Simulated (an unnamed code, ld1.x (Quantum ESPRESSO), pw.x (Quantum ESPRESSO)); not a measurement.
Equation-of-state test of one TM potential (silicon (Si))

Si, norm-conserving Troullier–Martins (Kleinman–Bylander form), made with ld1.x (Quantum ESPRESSO) 7.5 (PBE, scalar-relativistic). Core [Ne], reference 3s2 3p2. Waves: 3s (bound): rc 1.35 bohr; 3d channel at 0.45 Ry: rc 2.60 bohr; 3p (bound): rc 2.40 bohr. Local part: the p channel. Core correction: none.

Atomic tests: cutoffs needed: 35 Ry and 80 Ry (the cutoffs (Ry, on a coarse ladder) from which the occupation-weighted sum of valence levels, in a spherical-Bessel basis at the reference potential, stays within 10 and 1 mRy of its value at 400 Ry); ghost test: no extra level below or beside the all-electron valence levels (s, d, p, f tested) (spherical-Bessel basis up to 400 Ry, 20 bohr box); largest excitation error: +68 meV (all-electron minus pseudo) for 3s1 3p0, out of 7 test configurations.

Crystal test: fcc Si in pw.x 7.5, no spin, 15³ k-points, Fermi–Dirac smearing 0.01 Ry, cutoffs 100/400 Ry. The reference is all-electron LAPW (unnamed code) with the same functional, mesh and smearing; V0 and B0 come from Birch–Murnaghan fits to the pressures at five volumes. Errors are pseudo minus all-electron; Δ is the rms difference of the E(V) curves that follow from these fits, minima aligned, over ±6 % about the mean V0. Mesh and smearing are coarse, so the numbers serve the comparison and aren't converged zero-temperature values; the lattice is a test structure that the element need not adopt.

All-electron: a0 = 3.869 Å (V0 = 14.48 Å³/atom), B0 = 82.7 GPa.

**Question.** How far does the potential miss the all-electron equation of state?

**Answer.** mean pressure error (GPa): +0.68; a0 (Å): 3.879; a0 error (%): +0.26; B0 error (%): -0.3; Δ (meV/atom): 2.1.

```
V (Å³/atom)  P all-electron (GPa)  P pseudo (GPa)
     13.704                  5.12            5.93
     14.064                  2.56            3.30
     14.425                  0.32            0.99
     14.786                 -1.65           -1.04
     15.146                 -3.38           -2.83
```

**Question.** At the middle volume, how do free energy and pressure move when the wave cutoff is lowered (ecutrho kept at four times it)?

**Answer.**

```
cutoff (Ry)  shift of F (meV/atom)  shift of P (GPa)
         45                  +28.8             -0.26
         60                  +22.9             -0.57
         80                   +2.5             -0.29
```

The run at the middle volume (120 k-points, 6 iterations) took about 17 s on one core of a shared host (Neoverse-V2, 96 threads, 742 GiB, load 59).
